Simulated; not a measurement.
# HfNiF6 (element-swapped structure): how the settings move a relaxation

How sensitive is a relaxation of HfNiF6 (element-swapped structure) to its settings? A reference run comes first, then three runs with altered input.

Computed with an electronic-structure code (reference: DFT r2SCAN+U, plane waves, PAW, scalar-relativistic, collinear spin, unless a step's input says otherwise).

1 further run of the same task is left out (it didn't finish).

## 1. The structure to begin with

The structure is cubic, space group Fm-3m (No. 225). The conventional cell has a = 7.930 Å, b = 7.930 Å, c = 7.930 Å, α = 90.00°, β = 90.00°, γ = 90.00°. F (site symmetry 4mm) has 1 Hf at 1.94 Å and 1 Ni at 2.02 Å as nearest neighbours. Ni (site symmetry m-3m) has 6 F at 2.02 Å as nearest neighbours. Around Hf (site symmetry m-3m) lie 6 F at 1.94 Å.

Coordinates:

```
CELL_PARAMETERS angstrom
0.00000 3.96493 3.96493
3.96493 0.00000 3.96493
3.96493 3.96493 0.00000
ATOMIC_POSITIONS crystal
F 0.24491 0.24491 0.75509
F 0.75509 0.75509 0.24491
F 0.75509 0.24491 0.24491
F 0.24491 0.75509 0.75509
F 0.24491 0.75509 0.24491
F 0.75509 0.24491 0.75509
Ni 0.50000 0.50000 0.50000
Hf 0.00000 0.00000 0.00000
```

## 2. Baseline

input.yaml

```yaml
crystal:
  lattice:
    - [0.0, 3.964934, 3.964934]
    - [3.964934, 0.0, 3.964934]
    - [3.964934, 3.964934, 0.0]
  atoms:
    - { symbol: F, position: [0.24491, 0.24491, 0.75509] }
    - { symbol: F, position: [0.75509, 0.75509, 0.24491] }
    - { symbol: F, position: [0.75509, 0.24491, 0.24491] }
    - { symbol: F, position: [0.24491, 0.75509, 0.75509] }
    - { symbol: F, position: [0.24491, 0.75509, 0.24491] }
    - { symbol: F, position: [0.75509, 0.24491, 0.75509] }
    - { symbol: Ni, position: [0.5, 0.5, 0.5], spin: 1.8 }
    - { symbol: Hf, position: [0.0, 0.0, 0.0] }
kpoints:
  mp_grid: { grid: [4, 4, 4], shift: [0, 0, 0] }
magnetization:
  spin_polarized: true
scf:
  occupations: { method: fermi_dirac, width: 0.0101 }
hamiltonian:
  pseudopotentials: { kind: paw }
  xc: r2scan
  hubbard:
    projectors: all-electron-ortho-atomic
    sites:
      - { species: Ni, l: d, u_eff: 3.29 }
      - { species: F, l: p, u_eff: 0.0 }
    v: [{ species: [Ni, F], l: [d, p], v: 0.46, r_cut: 2.427 }]
basis:
  ecutwfc: 500
output:
  forces: true
  stress: true
  eigenvalues: true
relax:
  max_steps: 40
  cell: {}
```

On the command line:

```bash
$ dft run input.yaml --threads 1 --pin off --max-ram 2560MiB --backend cpu --events-out ev --progress --plain --runs-dir out
```

Standard output (excerpt; [...] marks lines left out):

```text
Warning: RAYON_NUM_THREADS=1 ignored (pool sized by the plan → 1); use --threads N
F: projections on atomic orbitals take those of the free atom [He] 2s2 2p5, of charge +0.00 (hamiltonian.pseudopotentials.projection_atoms); the dataset's partial waves leave at most 1.6e-8 of an orbital's norm unspanned inside its sphere
Ni: projections on atomic orbitals take those of the free atom [Ne] 3s2 3p6 3d8 4s2, of charge +0.00 (hamiltonian.pseudopotentials.projection_atoms); the dataset's partial waves leave at most 1.6e-6 of an orbital's norm unspanned inside its sphere
[...]
    - [3.9944864423935282, -6.369215041119491e-36, 3.9944864423935282]
    - [3.9944864423935282, 3.9944864423935282, 8.200364365441337e-35]
  atoms:
    - { symbol: F, position: [0.2500995134391241, 0.2500995134391241, 0.7499004865608758] }
    - { symbol: F, position: [0.7499004865608758, 0.7499004865608758, 0.2500995134391242] }
    - { symbol: F, position: [0.7499004865608758, 0.2500995134391241, 0.2500995134391242] }
    - { symbol: F, position: [0.2500995134391242, 0.7499004865608758, 0.7499004865608758] }
    - { symbol: F, position: [0.2500995134391241, 0.7499004865608758, 0.2500995134391242] }
    - { symbol: F, position: [0.7499004865608758, 0.2500995134391242, 0.7499004865608758] }
    - { symbol: Ni, position: [0.5, 0.5, 0.5] }
    - { symbol: Hf, position: [-5.468954451627715e-20, -1.777410196779008e-19, 1.5039624741976216e-19] }
```

Run time: 2.4 min. Hardware: 1 thread of an x86-64 CPU, shared host; peak memory 1.1 GiB.

## 3. Changing settings: preconditioner local_kerker, xc lda, f_tol 0.05, max_displacement 0.3

Changes to input.yaml since step 2:

```diff
@@ -20,5 +20,6 @@
   occupations: { method: fermi_dirac, width: 0.0101 }
+  mixing: { preconditioner: local_kerker }
 hamiltonian:
   pseudopotentials: { kind: paw }
-  xc: r2scan
+  xc: lda
   hubbard:
@@ -38 +39,3 @@
   cell: {}
+  f_tol: 0.05
+  max_displacement: 0.3
```

On the command line:

```bash
$ dft run input.yaml --threads 1 --pin off --max-ram 2560MiB --backend cpu --events-out ev --progress --plain --runs-dir out
```

Standard output:

```text
Warning: RAYON_NUM_THREADS=1 ignored (pool sized by the plan → 1); use --threads N
F: projections on atomic orbitals take those of the free atom [He] 2s2 2p5, of charge +0.00 (hamiltonian.pseudopotentials.projection_atoms); the dataset's partial waves leave at most 1.6e-8 of an orbital's norm unspanned inside its sphere
Ni: projections on atomic orbitals take those of the free atom [Ne] 3s2 3p6 3d8 4s2, of charge +0.00 (hamiltonian.pseudopotentials.projection_atoms); the dataset's partial waves leave at most 1.6e-6 of an orbital's norm unspanned inside its sphere
Hf: projections on atomic orbitals take those of the free atom [Kr 4d10] 4f14 5s2 5p6 5d2 6s2, of charge +0.00 (hamiltonian.pseudopotentials.projection_atoms); the dataset's partial waves leave at most 4.9e-5 of an orbital's norm unspanned inside its sphere
Engine: dft, x86_64-unknown-linux-gnu
Pseudopotentials: kind: paw
Pseudopotential: F, paw, valence charge 7, recommended cutoff 420 eV (normal), F.paw
Pseudopotential: Ni, paw, valence charge 18, recommended cutoff 420 eV (normal), Ni.paw
Pseudopotential: Hf, paw, valence charge 26, recommended cutoff 420 eV (normal), Hf.paw
Functional definition: SPW92
  exchange = slater_x
  correlation = pw_c
Crystal: 8 atoms, lattice volume = 124.663 Å³
Basis set: ecut = 500 eV, 3143 PW (Γ)
Bands: 53, of which v1, the nominal top of the filled ones, is band 43 counted from 1 (42 counted from 0)
Symmetry: 48 space group operations
Space group: Fm-3m (ITA 225), of the structure as read, at distance tolerance 5.0e-5 Å
Magnetic group: BNS 225.116 (UNI 1618), of the structure as read, at distance tolerance 5.0e-5 Å
k-points: 8 of 64
Non-local potential: F, projectors of the file, l = 0: 2, l = 1: 2, l = 2: 1
Non-local potential: Ni, projectors of the file, l = 0: 3, l = 1: 2, l = 2: 3, l = 3: 1
Non-local potential: Hf, projectors of the file, l = 0: 3, l = 1: 2, l = 2: 2, l = 3: 3
PAW form: soft (Blöchl's): semilocal exchange-correlation on the pseudo side does not see the compensation charge
PAW frozen core: F, regenerated for the run's functional, and the local potential with it (the file was generated under x = pbe(κ = 0.804, μ = 0.2195149727645171), c = pbe(β = 0.06672455060314922))
PAW frozen core: Ni, regenerated for the run's functional, and the local potential with it (the file was generated under x = pbe(κ = 0.804, μ = 0.2195149727645171), c = pbe(β = 0.06672455060314922))
PAW frozen core: Hf, regenerated for the run's functional, and the local potential with it (the file was generated under x = pbe(κ = 0.804, μ = 0.2195149727645171), c = pbe(β = 0.06672455060314922))
PAW one-centre angular grid: F, 110 points (default); XC on 64 Gauss nodes
PAW one-centre angular grid: Ni, 590 points (default); XC on 64 Gauss nodes
PAW one-centre angular grid: Hf, 590 points (default); XC on 64 Gauss nodes
Initial density: superposition of atomic densities (chi_scale 0.1, normalization cell, long waves kept (reshape's long-wave potential 0.04 eV rms))
Starting moments: Σ|m| = 1.8 μB on 1 of 8 sites
Initial wavefunctions: pseudopotential atomic-orbital guess
Functional: x = slater, c = lda
spin=Collinear: local-Kerker preconditioning applied to the charge; magnetization (m = ρ↑ − ρ↓) channel mixes plain (no charge-response kernel on spin).
SCF iter   1: F=—  HF=-26045.225444 eV  |F-HF|=—  |Δ(HF+E_count)|=         —  Δρ=2.41e-1 (↑1.36e-1 ↓2.41e-1)  dr2=1.52e2  dr2_m=6.28e0  M=0.056 μB ∫|m|=0.123 μB  β_m=0.30  ethr=3.10e-3  ⟨swp⟩=6.5  Hψ=3374  notcnv=0
SCF iter   2: F=—  HF=-26021.188676 eV  |F-HF|=—  |Δ(HF+E_count)|=    2.40e1  Δρ=7.00e-2 (↑3.99e-2 ↓7.00e-2)  dr2=1.05e1  dr2_m=1.24e0  M=2.000 μB ∫|m|=2.014 μB  β_m=1.00  ethr=3.10e-3  ⟨swp⟩=4.0  Hψ=2115  notcnv=0  defer=69
SCF iter   3: F=—  HF=-26019.127931 eV  |F-HF|=—  |Δ(HF+E_count)|=    2.06e0  Δρ=2.87e-2 (↑2.87e-2 ↓2.83e-2)  dr2=4.77e0  dr2_m=1.69e-3  M=2.000 μB ∫|m|=2.028 μB  β_m=1.00  ethr=3.10e-3  ⟨swp⟩=3.2  Hψ=1792  notcnv=0  defer=77
SCF iter   4: F=—  HF=-26018.050835 eV  |F-HF|=—  |Δ(HF+E_count)|=    1.08e0  Δρ=9.86e-3 (↑9.86e-3 ↓7.79e-3)  dr2=5.52e-1  dr2_m=3.45e-3  M=2.000 μB ∫|m|=2.036 μB  β_m=1.00  ethr=3.10e-3  ⟨swp⟩=3.1  Hψ=1844  notcnv=0  defer=70
SCF iter   5: F=—  HF=-26018.281397 eV  |F-HF|=—  |Δ(HF+E_count)|=   2.31e-1  Δρ=9.65e-3 (↑5.55e-3 ↓9.65e-3)  dr2=1.40e-1  dr2_m=1.26e-2  M=2.000 μB ∫|m|=2.043 μB  β_m=1.00  ethr=6.41e-4  ⟨swp⟩=3.4  Hψ=1655  notcnv=0  defer=70
SCF iter   6: F=—  HF=-26018.465121 eV  |F-HF|=—  |Δ(HF+E_count)|=   1.84e-1  Δρ=4.94e-3 (↑4.25e-3 ↓4.94e-3)  dr2=6.07e-2  dr2_m=3.37e-4  M=2.000 μB ∫|m|=2.041 μB  β_m=1.00  ethr=1.63e-4  ⟨swp⟩=2.5  Hψ=1690  notcnv=0  defer=66
SCF iter   7: F=—  HF=-26018.563112 eV  |F-HF|=—  |Δ(HF+E_count)|=   9.80e-2  Δρ=2.11e-3 (↑2.03e-3 ↓2.11e-3)  dr2=9.07e-3  dr2_m=3.58e-5  M=2.000 μB ∫|m|=2.040 μB  β_m=0.30  ethr=7.06e-5  ⟨swp⟩=2.5  Hψ=1560  notcnv=0  defer=66
Mixer restart at iter 7: flushing history
spin-set hold released at iteration 7 (site moments contracting): the magnetisation degrees of freedom join the quasi-Newton model from the next iteration; the mixer history was flushed
SCF iter   8: F=—  HF=-26018.612636 eV  |F-HF|=—  |Δ(HF+E_count)|=   4.95e-2  Δρ=1.19e-3 (↑1.19e-3 ↓8.70e-4)  dr2=2.61e-3  dr2_m=1.93e-4  M=2.000 μB ∫|m|=2.041 μB  β_m=0.65  ethr=1.05e-5  ⟨swp⟩=2.5  Hψ=1766  notcnv=0  defer=66
SCF iter   9: F=—  HF=-26018.668208 eV  |F-HF|=—  |Δ(HF+E_count)|=   5.56e-2  Δρ=1.73e-3 (↑1.73e-3 ↓1.14e-3)  dr2=4.14e-3  dr2_m=1.18e-4  M=2.000 μB ∫|m|=2.041 μB  β_m=0.57  ethr=3.03e-6  ⟨swp⟩=3.0  Hψ=1670  notcnv=0  defer=66
SCF iter  10: F=—  HF=-26018.666349 eV  |F-HF|=—  |Δ(HF+E_count)|=   1.86e-3  Δρ=5.03e-4 (↑2.04e-4 ↓5.03e-4)  dr2=4.56e-4  dr2_m=1.05e-4  M=2.000 μB ∫|m|=2.042 μB  β_m=0.67  ethr=3.03e-6  ⟨swp⟩=2.5  Hψ=1738  notcnv=0  defer=66
SCF iter  11: F=—  HF=-26018.666264 eV  |F-HF|=—  |Δ(HF+E_count)|=   8.59e-5  Δρ=1.21e-4 (↑1.21e-4 ↓1.15e-4)  dr2=5.16e-5  dr2_m=2.13e-6  M=2.000 μB ∫|m|=2.041 μB  β_m=0.65  ethr=5.30e-7  ⟨swp⟩=2.0  Hψ=1189  notcnv=0  defer=66
SCF iter  12: F=—  HF=-26018.666341 eV  |F-HF|=—  |Δ(HF+E_count)|=   7.70e-5  Δρ=4.57e-5 (↑3.47e-5 ↓4.57e-5)  dr2=3.89e-6  dr2_m=2.75e-7  M=2.000 μB ∫|m|=2.041 μB  β_m=0.82  ethr=6.00e-8  ⟨swp⟩=2.0  Hψ=1456  notcnv=0  defer=66
SCF iter  13: F=—  HF=-26018.666342 eV  |F-HF|=—  |Δ(HF+E_count)|=   1.43e-6  Δρ=2.49e-5 (↑1.21e-5 ↓2.49e-5)  dr2=6.59e-7  dr2_m=7.94e-8  M=2.000 μB ∫|m|=2.041 μB  β_m=0.91  ethr=4.53e-9  ⟨swp⟩=2.0  Hψ=1470  notcnv=0  defer=66
SCF iter  14: F=—  HF=-26018.666342 eV  |F-HF|=—  |Δ(HF+E_count)|=   7.87e-8  Δρ=6.17e-6 (↑6.17e-6 ↓5.89e-6)  dr2=1.36e-7  dr2_m=1.66e-10  M=2.000 μB ∫|m|=2.041 μB  β_m=0.66  ethr=7.66e-10  ⟨swp⟩=2.4  Hψ=1473  notcnv=0  defer=66
SCF iter  15: F=-26018.666342 eV  HF=-26018.666342 eV  |F-HF|=3.39e-9  |Δ(HF+E_count)|=   3.39e-7  Δρ=1.14e-6 (↑1.14e-6 ↓1.00e-6)  dr2=1.97e-9  dr2_m=4.26e-10  M=2.000 μB ∫|m|=2.041 μB  ethr=1.16e-10  ⟨swp⟩=12.9  Hψ=4173  notcnv=0
SCF 1 converged in 15 iterations: F = -26018.666342 eV  dr2 = 1.97e-9
relax step   1: F+E_penalty+E_count = -26018.66634170 eV  Δ(F+E_penalty+E_count) = +0.000e0 eV  max|allowed force component| = 1.575e0 eV/Å  Δτ_max = 0.0000 Å  P = +0.973 GPa  Ω = 124.663 Å³  (15 SCF iters, dr2 threshold 1.00e-7 eV, accepted)
[... from here on, the SCF cycles and remarks between the steps are left out, and one step in 2 is shown ...]
relax step   2: F+E_penalty+E_count = -26018.87182662 eV  Δ(F+E_penalty+E_count) = -2.055e-1 eV  max|allowed force component| = 4.151e-1 eV/Å  Δτ_max = 0.0346 Å  P = -1.808 GPa  Ω = 124.527 Å³  energy of the carried Pulay correction = +2.138e-5 eV  (7 SCF iters, dr2 threshold 8.00e-7 eV, accepted)
relax step   4: F+E_penalty+E_count = -26018.91595991 eV  Δ(F+E_penalty+E_count) = +5.088e-4 eV  max|allowed force component| = 4.919e-2 eV/Å  Δτ_max = 0.0000 Å  P = +0.000 GPa  Ω = 121.120 Å³  stress off target by 6.01e-5 GPa  SCF on the basis re-selected at this cell (its energy is not comparable with the rows above)  (7 SCF iters)
[... 1 line left out ...]
SCF converged after 7 iterations
Magnetization: 2.0000 μB (44.0000 up, 42.0000 down)
Absolute magnetization: 2.0430 μB (∫|ρ↑−ρ↓|, with the PAW one-centre terms)
Spin contamination: 0.0020 ħ² per cell (⟨S²⟩ above its minimum at these occupations)
Per-site moments (μB) at R_I (Å): [(0.03720900259408859, 0.8036463213351721), (0.03720900259408854, 0.8036463213351723), (0.03720900259408863, 0.8036463213351721), (0.03720900259408853, 0.8036463213351723), (0.037209002594088346, 0.8036463213351721), (0.037209002594088506, 0.8036463213351723), (1.6876930085645794, 0.8036463213351721), (0.012774415261975675, 0.816243430355117)]
Free energy (F): -26018.915960 eV
Harris-Foulkes:  -26018.915960 eV  (|F-HF|=6.55e-11)
Internal energy: -26018.915960 eV  (E = F + TS)
E sigma→0 (E₀):  -26018.915960 eV
Fermi energy:    4.776338 eV
--- Per-component energies (eV) ---
  E_band       = -1141.517303
  E_kinetic    = 1920.303770
  E_local      = -17490.657431  (includes V_loc(G=0)·N_el)
  E_nonlocal   = -126.794752
  E_hartree    = 7527.019048
  E_xc         = -841.818384
  E_vxc        = -971.078515  (∫ρ·V_xc dr)
  E_hubbard    = 0.342501  (on-site DFT+U / exact-exchange correction)
  E_vhub       = -12.881157  (the Hubbard potential's part of the band-sum identity)
  E_paw        = -9376.931993  (= ΣΔE_a)
  E_vpaw       = 485.547218  (= ΣTr[D̂ρ^β])
  E_aug_tail   = 0.006049  (compensation charges beyond the density's cutoff)
  E_ewald      = -7633.955641
  E_core_change = 3.570873  (= ΣΔE_core)
  E_smearing   = -0.000000  (= −TS)
  E_closure    = 0.000000  (closes the sum)
  Σ components = -26018.915960   (vs F -26018.915960, Δ=0.00e0)
--- Forces (eV/Å), atoms counted from 1 ---
  atom   1  F      0.00000000     0.00000000    -0.04919057
  atom   2  F     -0.00000000    -0.00000000     0.04919057
  atom   3  F     -0.04919057     0.00000000     0.00000000
  atom   4  F      0.04919057    -0.00000000    -0.00000000
  atom   5  F      0.00000000    -0.04919057     0.00000000
  atom   6  F     -0.00000000     0.04919057    -0.00000000
  atom   7  Ni     0.00000000     0.00000000     0.00000000
  atom   8  Hf    -0.00000000     0.00000000     0.00000000
  max |Σ_I F_I| component: 1.85e-17 eV/Å
--- Stress (GPa, compression-positive) ---
        0.000060      -0.000000      -0.000000
       -0.000000       0.000060      -0.000000
       -0.000000      -0.000000       0.000060
  P = ⅓ Tr σ = 0.0001 GPa (0.001 kbar)
--- Band table (eV; the first three rows and the last of 16) ---
[... 4 lines left out ...]
Occupation matrices written to <dir>
--- The result so far, ahead of a search for a lower minimum behind the relaxation; the run's own can be another ---
--- Relaxed structure (3 steps of the walk, 3 accepted, 1 SCFs on fresh bases) ---
  F+E_penalty+E_count = -26018.91595991 eV   max|allowed force component| = 4.919e-2 eV/Å   (the final SCF, on the basis selected at the relaxed cell)
  cell:  # Å, volume = 121.1196 Å³
    - [-2.8343006932981717e-34, 3.9270054586431256, 3.9270054586431256]
    - [3.9270054586431256, -4.0762976263164716e-34, 3.9270054586431256]
    - [3.9270054586431256, 3.9270054586431256, 1.815226286719054e-34]
  atoms:
    - { symbol: F, position: [0.2519441306124075, 0.2519441306124075, 0.7480558693875925] }
    - { symbol: F, position: [0.7480558693875926, 0.7480558693875926, 0.2519441306124074] }
    - { symbol: F, position: [0.7480558693875925, 0.2519441306124075, 0.2519441306124075] }
    - { symbol: F, position: [0.2519441306124074, 0.7480558693875926, 0.7480558693875925] }
    - { symbol: F, position: [0.2519441306124075, 0.7480558693875925, 0.2519441306124075] }
    - { symbol: F, position: [0.7480558693875926, 0.2519441306124074, 0.7480558693875925] }
    - { symbol: Ni, position: [0.5, 0.5, 0.5] }
    - { symbol: Hf, position: [5.468954451627689e-20, 5.468954451627747e-20, -5.468954451627707e-20] }
--- Search for a lower minimum behind the relaxation: the rows below count on from the relaxation's ---
spin=Collinear: local-Kerker preconditioning applied to the charge; magnetization (m = ρ↑ − ρ↓) channel mixes plain (no charge-response kernel on spin).
[... 8 lines left out ...]
spin-set hold released at iteration 7 (site moments contracting): the magnetisation degrees of freedom join the quasi-Newton model from the next iteration; the mixer history was flushed
[... 8 lines left out ...]
SCF 1 converged in 15 iterations: F = -26018.915960 eV  dr2 = 2.31e-9
a single-point calculation of the run's input, under the relaxation's own `scf.mixing.negative_modes` where the relaxation goes by `scf.lower_state_search: light` itself or types `scf.max_iter`, was made at the relaxed geometry, from the atoms, in 15 SCF iterations in all. It converged +0.0 meV from the relaxation's final energy, with moments (0.04, 0.04, 0.04, 0.04, 0.04, 0.04, 1.69, 0.01 Bohr magnetons, atom by atom), which does not count as lower, and the relaxation's result stands. No further magnetic order was relaxed to its end, and one can end lower (see `relax.adjacent_minimum`).
SCF converged after 7 iterations
Magnetization: 2.0000 μB (44.0000 up, 42.0000 down)
Absolute magnetization: 2.0430 μB (∫|ρ↑−ρ↓|, with the PAW one-centre terms)
Spin contamination: 0.0020 ħ² per cell (⟨S²⟩ above its minimum at these occupations)
Per-site moments (μB) at R_I (Å): [(0.03720900259408859, 0.8036463213351721), (0.03720900259408854, 0.8036463213351723), (0.03720900259408863, 0.8036463213351721), (0.03720900259408853, 0.8036463213351723), (0.037209002594088346, 0.8036463213351721), (0.037209002594088506, 0.8036463213351723), (1.6876930085645794, 0.8036463213351721), (0.012774415261975675, 0.816243430355117)]
Free energy (F): -26018.915960 eV
Harris-Foulkes:  -26018.915960 eV  (|F-HF|=6.55e-11)
Internal energy: -26018.915960 eV  (E = F + TS)
E sigma→0 (E₀):  -26018.915960 eV
Fermi energy:    4.776338 eV
--- Per-component energies (eV) ---
  E_band       = -1141.517303
  E_kinetic    = 1920.303770
  E_local      = -17490.657431  (includes V_loc(G=0)·N_el)
  E_nonlocal   = -126.794752
  E_hartree    = 7527.019048
  E_xc         = -841.818384
  E_vxc        = -971.078515  (∫ρ·V_xc dr)
  E_hubbard    = 0.342501  (on-site DFT+U / exact-exchange correction)
  E_vhub       = -12.881157  (the Hubbard potential's part of the band-sum identity)
  E_paw        = -9376.931993  (= ΣΔE_a)
  E_vpaw       = 485.547218  (= ΣTr[D̂ρ^β])
  E_aug_tail   = 0.006049  (compensation charges beyond the density's cutoff)
  E_ewald      = -7633.955641
  E_core_change = 3.570873  (= ΣΔE_core)
  E_smearing   = -0.000000  (= −TS)
  E_closure    = 0.000000  (closes the sum)
  Σ components = -26018.915960   (vs F -26018.915960, Δ=0.00e0)
--- Forces (eV/Å), atoms counted from 1 ---
  atom   1  F      0.00000000     0.00000000    -0.04919057
  atom   2  F     -0.00000000    -0.00000000     0.04919057
  atom   3  F     -0.04919057     0.00000000     0.00000000
  atom   4  F      0.04919057    -0.00000000    -0.00000000
  atom   5  F      0.00000000    -0.04919057     0.00000000
  atom   6  F     -0.00000000     0.04919057    -0.00000000
  atom   7  Ni     0.00000000     0.00000000     0.00000000
  atom   8  Hf    -0.00000000     0.00000000     0.00000000
  max |Σ_I F_I| component: 1.85e-17 eV/Å
--- Stress (GPa, compression-positive) ---
        0.000060      -0.000000      -0.000000
       -0.000000       0.000060      -0.000000
       -0.000000      -0.000000       0.000060
  P = ⅓ Tr σ = 0.0001 GPa (0.001 kbar)
--- Band table (eV; the first three rows and the last of 16) ---
[... 4 lines left out ...]
--- Relaxed structure (3 steps of the walk, 3 accepted, 1 SCFs on fresh bases) ---
  F+E_penalty+E_count = -26018.91595991 eV   max|allowed force component| = 4.919e-2 eV/Å   (the final SCF, on the basis selected at the relaxed cell)
  cell:  # Å, volume = 121.1196 Å³
    - [-2.8343006932981717e-34, 3.9270054586431256, 3.9270054586431256]
    - [3.9270054586431256, -4.0762976263164716e-34, 3.9270054586431256]
    - [3.9270054586431256, 3.9270054586431256, 1.815226286719054e-34]
  atoms:
    - { symbol: F, position: [0.2519441306124075, 0.2519441306124075, 0.7480558693875925] }
    - { symbol: F, position: [0.7480558693875926, 0.7480558693875926, 0.2519441306124074] }
    - { symbol: F, position: [0.7480558693875925, 0.2519441306124075, 0.2519441306124075] }
    - { symbol: F, position: [0.2519441306124074, 0.7480558693875926, 0.7480558693875925] }
    - { symbol: F, position: [0.2519441306124075, 0.7480558693875925, 0.2519441306124075] }
    - { symbol: F, position: [0.7480558693875926, 0.2519441306124074, 0.7480558693875925] }
    - { symbol: Ni, position: [0.5, 0.5, 0.5] }
    - { symbol: Hf, position: [5.468954451627689e-20, 5.468954451627747e-20, -5.468954451627707e-20] }
```

Run time: 74 s. Hardware: 1 thread of an x86-64 CPU, shared host; peak memory 0.67 GiB.

After a change of functional the difference of the totals has no physical meaning; the gap on the mesh goes from 6.05 to 3.62 eV, the largest force goes from 0.00 to 0.05 eV/Å and the final volume goes from 127.47 to 121.12 Å³. The walk settings changed too.

(Continued in part 2 of 2.)
